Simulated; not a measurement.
What a trial cell of Si3Te relaxes into

Computed with DFT PBE, scalar-relativistic, plane waves, PAW.

Si3Te was placed on the TiAl3 (D0_22) structure type (I4/mmm, No. 139), with Te in place of Ti, Si in place of Al, at a guessed volume.

The final relaxation ran on this input, with the default PAW datasets:

```yaml
crystal:
  lattice:
    - [-2.0581198423, 2.0581198423, 4.5973586087]
    - [2.0581198423, -2.0581198423, 4.5973586087]
    - [2.0581198423, 2.0581198423, -4.5973586087]
  atoms:
    - { symbol: Si, position: [0.5, 0.5, 0.0] }
    - { symbol: Si, position: [0.25, 0.75, 0.5] }
    - { symbol: Si, position: [0.75, 0.25, 0.5] }
    - { symbol: Te, position: [0.0, 0.0, 0.0] }
basis:
  ecutwfc: 420
kpoints:
  mp_grid: { grid: [16, 16, 16] }
hamiltonian:
  xc: pbe
scf:
  occupations: { method: gaussian, width: 0.1 }
output:
  forces: true
  stress: true
  eigenvalues: true
relax:
  adjacent_minimum: "off"
  f_tol: 0.01
  max_steps: 80
  cell: { stress_tol: 0.05 }
```

Launched as:

```bash
dft run input.yaml --threads 1 --pin off --max-ram 2560MiB --backend cpu --events-out ev --progress --plain --runs-dir out
```

The run took 3.6 min on 1 thread of Arm Neoverse V2 (shared host), peak memory 0.7 GiB.

The program printed at the end:

```
SCF converged after 5 iterations
Free energy (F): -8884.503632 eV
Harris-Foulkes:  -8884.503632 eV  (|F-HF|=3.64e-12)
Internal energy: -8884.493139 eV  (E = F + TS)
E sigma→0 (E₀):  -8884.498385 eV
Entropy (-TS):   -0.010493 eV (-2.623 meV/atom)
Fermi energy:    9.993594 eV
--- Per-component energies (eV) ---
  E_band       = -197.735902
  E_kinetic    = 295.762873
  E_local      = -1487.495112  (includes V_loc(G=0)·N_el)
  E_nonlocal   = -233.038894
  E_hartree    = 927.643296
  E_xc         = -289.510499
  E_vxc        = -243.720920  (∫ρ·V_xc dr)
  E_paw        = -6197.816733  (= ΣΔE_a)
  E_vpaw       = -384.530302  (= ΣTr[D̂ρ^β])
  E_aug_tail   = -0.000164  (compensation charges beyond the density's cutoff)
  E_ewald      = -1900.037905
  E_smearing   = -0.010493  (= −TS)
  E_closure    = 0.000000  (closes the sum)
  Σ components = -8884.503632   (vs F -8884.503632, Δ=0.00e0)
--- Forces (eV/Å), atoms counted from 1 ---
  atom   1  Si     0.00000000     0.00000000     0.00000000
  atom   2  Si     0.00000000     0.00000000     0.00000000
  atom   3  Si     0.00000000     0.00000000     0.00000000
  atom   4  Te     0.00000000     0.00000000     0.00000000
  max |Σ_I F_I| component: 1.04e-17 eV/Å
--- Stress (GPa, compression-positive) ---
        0.000363       0.000000       0.000000
        0.000000       0.000363       0.000000
        0.000000       0.000000       0.029424
  P = ⅓ Tr σ = 0.0101 GPa (0.101 kbar)
--- Relaxed structure (7 steps of the walk, 7 accepted, 2 SCFs on fresh bases) ---
  F+E_penalty+E_count = -8884.50363167 eV   max|allowed force component| = 4.337e-18 eV/Å   (the final SCF, on the basis selected at the relaxed cell)
  cell:  # Å, volume = 78.2148 Å³
    - [-1.948110, 1.948110, 5.152310]
    - [1.948110, -1.948110, 5.152310]
    - [1.948110, 1.948110, -5.152310]
  atoms:
    - { symbol: Si, position: [0.500000, 0.500000, 0.000000] }
    - { symbol: Si, position: [0.250000, 0.75, 0.5] }
    - { symbol: Si, position: [0.75, 0.250000, 0.5] }
    - { symbol: Te, position: [0.000000, 0.000000, 0.000000] }
```

Absolute energies hang on the potentials; compare differences alone.

The result has space group I4/mmm (No. 139). Si on Wyckoff site b (1 atom of the primitive cell) is coordinated by 4 Te at 2.76 Å and 8 Si at 3.23 Å; around Si on Wyckoff site d (2 atoms of the primitive cell) lie 4 Si at 2.76 Å, 4 Si at 3.23 Å and 4 Te at 3.23 Å; Te is coordinated by 4 Si at 2.76 Å and 8 Si at 3.23 Å.

Against the elements it lies at 0.72 eV/atom. Formation energies are uncorrected and refer to the elements' standard structures at the same level.

The k mesh leaves about 4 meV/atom of noise in metals. Spin–orbit coupling is left out.

Symmetry constrained the relaxation, so the result can be a saddle point.